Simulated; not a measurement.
**Structure search for InTe4**

Method: DFT PBE, scalar-relativistic, plane waves, PAW. All cells share a 420 eV cutoff and Γ-centred k meshes spaced at most about 0.3 Å⁻¹ (about 0.25 or finer for metals, 2π included). No spin polarisation.

Formation energies are uncorrected and refer to the elements' standard structures at the same level.

All energies are static (0 K, no zero-point motion). Only the structures computed here compete, so a lower one can exist. No dispersion correction is applied, so the spacing and binding between layers, chains or molecules are poorly described (P4/nbm, P4/mmm), and this can change margins and order among such cells. These runs have no spin–orbit coupling, which can matter for Te. In R-3m, I4/mmm, Fmmm, P4/mmm, I-43m and others an odd number of electrons in the primitive cell allows no gap without spin; a larger cell or a magnetic state could open one. The reference form of Te is held partly by dispersion forces, which this level lacks.

Invented guesses were relaxed alike, and ends that match in structure were merged. ΔE counts from the first row. Coordination counts Te atoms around In (those within 1.25 times the shortest such distance or 1.15 times the sum of covalent radii; a plus sign parts nearer from farther groups; the shortest distance is added where it is long for a bond). The ends were matched against large subsets of the Crystallography Open Database and the Materials Project, so a missing match doesn't prove that a structure is unreported.

| # | reached from | type and space group | atoms | Å³/atom | coordination | ΔE (meV/atom) | gap on mesh (eV) | in databases |
| --- | --- | --- | --- | --- | --- | --- | --- | --- |
| 1 | a cell proposed by chemical analogy | R-3m (No. 166) | 5 | 32.0 | In 6 | 0 | 0.00 | no match |
| 2 | random cell | P4/nmm (No. 129) | 10 | 38.9 | In 4+4 | 66 | 0.00 | no match |
| 3 | a cell proposed by chemical analogy | P4/mcc (No. 124) | 10 | 33.0 | In 8 | 79 | 0.00 | no match |
| 4 | a cell proposed by chemical analogy | P4/nbm (No. 125) | 10 | 34.7 | In 8 | 90 | 0.00 | no match |
| 5 | random cell | I4/mmm (No. 139) | 5 | 42.8 | In 8 from 3.6 Å | 108 | 0.00 | no match |
| 6 | random cell | Fmmm (No. 69) | 5 | 38.4 | In 4+6 from 3.5 Å | 124 | 0.00 | no match |
| 7 | random cell | P4/mmm (No. 123) | 5 | 40.8 | In 2+8 from 3.4 Å | 149 | 0.00 | no match |
| 8 | SiF4 type (I-43m) | I-43m (No. 217) | 5 | 35.3 | In 4+4 | 325 | 0.00 | no match |
| 9 | Hg4Pt type (Im-3m) | Im-3m (No. 229) | 5 | 34.8 | In 8 | 329 | 0.00 | no match |
| 10 | random cell | P6/mmm (No. 191) | 5 | 44.5 | In 2 | 378 | 0.00 | no match |
| 11 | random cell | Pm-3m (No. 221) | 5 | 40.0 | In 12+8 from 4.1 Å | 381 | 0.00 | no match |

The lowest: Space group R-3m (No. 166), trigonal, a = 4.446 Å, c = 28.042 Å. In is surrounded by 6 Te at 3.10 Å; Te on its first site has 3 In at 3.10 Å and 3 Te at 3.29 Å; around Te on its second site lie 6 Te at 3.11–3.29 Å. Its energy over the elements is −0.08 eV/atom. Whether it is stable depends on the other phases of the system, which aren't compared here. An observed structure of this formula, if there is one, may be missing.

```
In Te
1.0
     2.22322    1.28358    9.34729
    -2.22322    1.28358    9.34729
     0.00000   -2.56716    9.34729
In Te
1 4
Direct
  0.00000 0.00000 0.00000
  0.39548 0.39548 0.39548
  0.80209 0.80209 0.80209
  0.60452 0.60452 0.60452
  0.19791 0.19791 0.19791
```

The second: Space group P4/nmm (No. 129), tetragonal, a = 8.836 Å, c = 4.987 Å. In has 4 Te at 3.03 Å and 4 Te at 3.68 Å; Te is surrounded by 1 In at 3.03 Å, 4 Te at 3.10–3.27 Å and 1 In at 3.68 Å. Counting Te atoms around In, the first has In 6 and the second has In 4+4. Cells relaxed within their symmetry can be saddle points. Some candidate types were left out of the draw beforehand, so a known form may be missing.
